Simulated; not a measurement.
Method: DFT PBE, scalar-relativistic, plane waves, PAW. Settings: cutoff 420 eV, Γ-centred meshes spaced at most about 0.3 Å⁻¹ (2π included), Gaussian smearing. No spin polarisation.

Each guess is relaxed in cell and atoms at zero pressure, on a coarse mesh first where it starts far from rest and then on a converged one. The steps can't lower the symmetry of the start, but it can rise. Energies are static (0 K, no zero-point motion).

Two unrelaxed guesses for ZrTi₃O₈:

A. (collinear spin from parallel moments)

```
Zr Ti O
1.0
     3.58097    0.00000    0.00000
     0.00000    3.58097    0.00000
     0.00000    0.00000   10.31042
Zr Ti O
1 3 8
Direct
  0.50000 0.50000 0.00000
  0.00000 0.00000 0.75000
  0.00000 0.00000 0.25000
  0.50000 0.50000 0.50000
  0.00000 0.50000 0.85150
  0.00000 0.50000 0.35150
  0.00000 0.50000 0.10150
  0.00000 0.50000 0.60150
  0.50000 0.00000 0.89850
  0.50000 0.00000 0.39850
  0.50000 0.00000 0.14850
  0.50000 0.00000 0.64850
```

B. (collinear spin from parallel moments)

```
Zr Ti O
1.0
    -2.54720    2.54720    5.09439
     2.54720   -2.54720    5.09439
     2.54720    2.54720   -5.09439
Zr Ti O
1 3 8
Direct
  0.50000 0.50000 0.00000
  0.00000 0.00000 0.00000
  0.75000 0.25000 0.50000
  0.25000 0.75000 0.50000
  0.62500 0.12500 0.00000
  0.37500 0.37500 0.50000
  0.12500 0.62500 0.00000
  0.87500 0.87500 0.50000
  0.87500 0.37500 0.00000
  0.62500 0.62500 0.50000
  0.37500 0.87500 0.00000
  0.12500 0.12500 0.50000
```

Question: Where do they end, and which end is lower?

Answer: A ends lower, by 123 meV/atom. A: P-4m2 at 11.0 Å³/atom → P-4m2 at 10.5 Å³/atom; B: I4/mmm at 11.0 Å³/atom → I4/mmm at 9.9 Å³/atom. Counting O atoms around Ti and Zr (those within 1.25 times the shortest such distance or 1.15 times the sum of covalent radii; a plus sign parts nearer from farther groups), the end of A has Zr 4+4, Ti 4+4 and the end of B has Zr 8, Ti 8. End of A. Conventional cell: a = 3.452 Å, c = 10.600 Å. Zr has 4 O at 1.99 Å, 4 O at 2.52 Å, 4 Zr at 3.45 Å and 8 Ti at 3.64 Å; Ti on a site of symmetry 2mm is surrounded by 4 O at 1.92–1.93 Å, 4 O at 2.42–2.47 Å, 8 Ti at 3.45–3.57 Å and 4 Zr at 3.64 Å; O on its first site is surrounded by 2 Ti at 1.93 Å and 2 Zr at 2.52 Å; 4 more sites not described. End of B. Conventional cell: a = 4.910 Å, c = 9.809 Å. Around Zr lie 8 O at 2.17 Å and 12 Ti at 3.47 Å; around Ti on a site of symmetry 4/mmm lie 8 O at 2.11 Å, 8 Ti at 3.47 Å and 4 Zr at 3.47 Å; O is surrounded by 3 Ti at 2.11 Å, 1 Zr at 2.17 Å and 6 O at 2.40–2.51 Å; 1 more site not described.

Cells without such a test can be saddle points. Shaken at random and relaxed again, the end of A falls into a cell with Zr and Ti ordered on anatase sites, space group C2 (No. 5), 134 meV/atom lower and the lowest form computed, so it is a saddle point or a shallow minimum. Some types were kept out of the candidates beforehand, so the set may lack a known form.
